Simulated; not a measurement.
A crystal relaxed with r2SCAN in a plane-wave code has space group Pmm2 (No. 25) and a = 4.166 Å, b = 8.365 Å, c = 5.934 Å.

```json
{"atom": "Xx", "site": "1a", "x": "0.0000", "y": "0.0000", "z": "0.9916"}
{"atom": "Sb", "site": "1c", "x": "0.5000", "y": "0.0000", "z": "0.2011"}
{"atom": "Ga", "site": "2h", "x": "0.5000", "y": "0.2329", "z": "0.4993"}
{"atom": "Sb", "site": "2g", "x": "0.0000", "y": "0.2257", "z": "0.7672"}
{"atom": "Ga", "site": "1b", "x": "0.0000", "y": "0.5000", "z": "0.0037"}
{"atom": "Sb", "site": "1d", "x": "0.5000", "y": "0.5000", "z": "0.2705"}
```

r2SCAN gives an indirect gap of 0.18 eV, from Γ to Z; the least direct gap is 0.25 eV at Γ. With HSE06 the valence top lies at Γ and the conduction bottom at Z, 0.56 eV higher; the smallest vertical gap, at Γ, is 0.67 eV. PBE gives no gap: the lowest nominally empty band dips 0.01 eV below the top of the last filled one (its bottom at Z, the top at Γ), so the cell is a metal or semimetal at this level. Meshes: r2SCAN 6×4×4, HSE06 4×2×4, PBE 6×4×4.

Question: Which element is Xx?
A. Al
B. In
C. Tl
D. B

Answer: D. Xx is B: Ga3BSb4, ordered on the zincblende lattice (Pmm2) with 8 atoms a cell. B is surrounded by 4 Sb at 2.31–2.43 Å; Sb is surrounded by 2 B at 2.43 Å and 2 Ga at 2.63 Å; Ga is surrounded by 4 Sb at 2.61–2.63 Å; Sb is surrounded by 1 B at 2.31 Å and 3 Ga at 2.62–2.69 Å; Ga is surrounded by 4 Sb at 2.62–2.69 Å; Sb is surrounded by 4 Ga at 2.61–2.62 Å.

These are computed values for a spin-unpolarised cell that may be hypothetical; none is a measurement.

Spin-orbit coupling is left out, which matters wherever the heavy atoms make up the band edges.

The meshes of the hybrids are coarse, so their gaps aren't converged to the digits shown.

Wall time of the runs with 8 atoms in the input: r2SCAN single point, 32 s; PBE band structure, 37 s; PBE relaxation, 84 s; r2SCAN relaxation, 2.1 min; HSE06 single point, 4 min. They ran on 4 threads of Arm Neoverse V1. Launch command: `dft run input.yaml --threads 4 --pin off --max-ram 6451MiB --backend cpu --events-out ev --progress --plain --runs-dir out`. Each time covers all that its run computed. The hosts were shared, and the program was a development build.
